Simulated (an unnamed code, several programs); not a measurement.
An ordered 8-atom cell of Ba3ZnSe4 on the rocksalt lattice (I4/mmm), relaxed with r2SCAN in the unnamed code (plane waves, PAW): it is tetragonal, I4/mmm (No. 139); a = 6.516 Å, c = 12.474 Å in the conventional setting, 33.10 Å³ an atom. Around Ba lie 6 Se at 3.12–3.31 Å; around Se lie 4 Ba at 3.12–3.26 Å and 2 Zn at 3.26 Å; around Ba lie 6 Se at 3.26–3.72 Å; around Se lie 1 Zn at 2.51 Å and 5 Ba at 3.31–3.72 Å; around Zn lie 6 Se at 2.51–3.26 Å. The cell was then scaled with its shape and fractional coordinates held, which makes it stiffer than a relaxed compression. These are computed values for a spin-unpolarised cell that may be hypothetical; none is a measurement.

| V (Å³/atom) | E (meV/atom) |
| --- | --- |
| 31.113 | 17.35 |
| 33.099 | 0.00 |
| 34.092 | 3.65 |
| 35.085 | 13.89 |

Question: Pass a cubic E = c₀ + c₁u + c₂u² + c₃u³, with u = V − 33.347 Å³, through these points.

Answer: c₀ = 0.23, c₁ = +1.874, c₂ = 3.806, c₃ = -0.2077 (meV and Å³).

Question: Where is the minimum, and what bulk modulus follows?

Answer: dE/du = 0 at u = -0.241, so V₀ = 33.11 Å³. B = V₀ d²E/dV² = 33.11 × (2c₂ + 6c₃u) = 33.11 × 7.912 = 262 meV/Å³, and 1 meV/Å³ is 0.16022 GPa: 42 GPa. A third-order Birch-Murnaghan fit to all five points gives 33.10 Å³ and 42 GPa.

Question: Predict the energy and the pressure at the withheld volume, 32.106 Å³.

Answer: With u = -1.241: E ≈ 4.16 meV and P = −dE/dV ≈ +1.37 GPa. The run gives 4.11 meV and, from its stress, +1.36 GPa.

Run times: 5 of the runs behind this (r2SCAN single point; inputs of 8 atoms) took 20 to 22 s of wall time each (median 20 s), on 2 threads of Arm Neoverse V1. Launch command: `dft run input.yaml --threads 2 --pin off --max-ram 3686MiB --backend cpu --events-out ev --progress --plain --runs-dir out`. The hosts were shared, so the times are rough. The unnamed code was a development build.
